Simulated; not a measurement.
All numbers below come from DFT PBE, scalar-relativistic, plane waves, PAW. Settings: cutoff 420 eV, Γ-centred meshes spaced at most about 0.3 Å⁻¹, and about 0.25 Å⁻¹ or finer for metals (2π included), Gaussian smearing. No spin polarisation.

All energies are static (0 K, no zero-point motion).

Two relaxed structures of Zn5S2O3:

A.

Space group R-3m:H (No. 166). a = 3.301 Å, b = 3.301 Å, c = 39.955 Å, α = 90.00°, β = 90.00°, γ = 120.00°
| atom | site | symmetry | x | y | z |
| --- | --- | --- | --- | --- | --- |
| Zn | 6c | 3m | 0.6667 | 0.3333 | 0.0293 |
| Zn | 6c | 3m | 0.0000 | 0.0000 | 0.0887 |
| Zn | 3b | -3m | 0.3333 | 0.6667 | 0.1667 |
| S | 6c | 3m | 0.6667 | 0.3333 | 0.1278 |
| O | 6c | 3m | 0.3333 | 0.6667 | 0.0590 |
| O | 3a | -3m | 0.0000 | 0.0000 | 0.0000 |

B.

Space group I4/mmm (No. 139). a = 3.414 Å, b = 3.414 Å, c = 23.609 Å, α = 90.00°, β = 90.00°, γ = 90.00°
```
atom  site  symmetry       x       y       z
  Zn    4e       4mm  0.5000  0.5000  0.4173
  Zn    2b     4/mmm  0.5000  0.5000  0.0000
  Zn    4e       4mm  0.5000  0.5000  0.1679
   S    4e       4mm  0.0000  0.0000  0.1836
   O    2a     4/mmm  0.0000  0.0000  0.0000
   O    4e       4mm  0.5000  0.5000  0.0824
```

**Question.** Which would you expect to be lower, and how large is the difference?

**Answer.** B is lower, by 55 meV/atom. A has S and O ordered on rock salt sites, space group R-3m (No. 166), 12.6 Å³/atom and no gap on its mesh; B has S and O ordered on rock salt sites, space group I4/mmm (No. 139), 13.8 Å³/atom and a gap of 0.14 eV. Counting O or S atoms around Zn (for each partner element, those within 1.25 times its shortest distance or 1.15 times the sum of covalent radii, where it is the nearest in units of that sum or under 1.3; a plus sign parts groups by distance over the sum of covalent radii; the shortest distance is added where it exceeds 1.18 times the sum of covalent radii; a slash parts the counts of unlike sites), A has Zn 6/6 from 2.2 Å and B has Zn 5/2+4. In A, around Zn on a site of symmetry 3m lie 6 O at 2.24–2.25 Å; S has 6 Zn at 2.46–2.47 Å; O on a site of symmetry 3m is surrounded by 6 Zn at 2.25 Å; 3 more sites not described. In B, Zn on a site of symmetry 4mm has 1 O at 1.95 Å, 1 S at 2.38 Å and 4 O at 2.41 Å; around S lie 5 Zn at 2.38–2.44 Å; O on a site of symmetry 4/mmm is surrounded by 2 Zn at 1.95 Å and 4 Zn at 2.41 Å; 3 more sites not described. Both come from invented guesses.

Weakly bound directions are ill-defined at this level, which has no dispersion term (I4/mmm), and this can change margins and order among such cells. Kohn–Sham gaps at this level usually fall short of measured ones. The zero gap of R-3m may come from the functional, which often closes small gaps. Cells relaxed within their symmetry can be saddle points.
